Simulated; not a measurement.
Level of theory: DFT PBE, scalar-relativistic, plane waves, PAW. Settings: cutoff 420 eV, Γ-centred meshes spaced at most about 0.3 Å⁻¹, and about 0.25 Å⁻¹ or finer for metals (2π included), Gaussian smearing. No spin polarisation.

All energies are static (0 K, no zero-point motion).

Two relaxed structures of Be₃H₂:

1.

```xyz
5
Lattice="2.2951 0.0000 0.0000 -1.1476 1.9876 0.0000 0.0000 0.0000 7.4142" Properties=species:S:1:pos:R:3 pbc="T T T"
Be    0.0000    0.0000    0.0000
Be    1.1476    0.6625    1.8530
Be    0.0000    1.3251    5.5612
H     1.1476    0.6625    4.6680
H     0.0000    1.3251    2.7461
```

2.

```xyz
5
Lattice="0.0000 3.2076 4.4773 1.8512 0.0000 4.4773 1.8512 3.2076 0.0000" Properties=species:S:1:pos:R:3 pbc="T T T"
Be    1.8512    1.0421    4.4773
Be    1.8512    5.3730    4.4773
Be    1.8512    3.2076    4.4773
H     1.8512    3.2076    7.9011
H     1.8512    3.2076    1.0536
```

Task: Which would you expect to be lower, and how large is the difference?

Result: Cell 1 is lower, by 47 meV/atom. Cell 1 has space group P-3m1 (No. 164), 6.8 Å³/atom and no gap on its mesh; cell 2 has space group Fmmm (No. 69), 10.6 Å³/atom and no gap. Counting H atoms around Be (those within 1.25 times the shortest such distance or 1.15 times the sum of covalent radii; the shortest distance is added where it is long for a bond; a slash parts the counts of unlike sites), cell 1 has Be 3/6 from 3.0 Å and cell 2 has Be 2/4 from 2.1 Å. Even the lower one lies +0.23 eV/atom against the reference forms of the elements (uncorrected), so neither is stable at this level. In cell 1, around Be on a site of symmetry -3m lie 12 Be at 2.28–2.30 Å; Be on a site of symmetry 3m has 3 H at 1.60 Å and 9 Be at 2.28–2.30 Å; H is surrounded by 3 Be at 1.60 Å. In cell 2, around Be on a site of symmetry m2m lie 2 H at 1.48 Å and 6 Be at 2.08–2.17 Å; Be on a site of symmetry mmm has 6 Be at 2.12–2.17 Å and 4 H at 2.13 Å; around H lie 2 Be at 1.48 Å, 1 H at 2.11 Å and 2 Be at 2.13 Å. Both come from invented guesses. The lowest form computed isn't among them: it has space group R-3m (No. 166), 9.0 Å³/atom and lies 11 meV/atom below the best shown.

Weakly bound directions are ill-defined at this level, which has no dispersion term (P-3m1, Fmmm), and this can change margins and order among such cells. With hydrogen, zero-point motion can shift such differences by 10 meV/atom or more. Cells relaxed within their symmetry can be saddle points. Some types were kept out of the candidates beforehand, so the set may lack a known form.
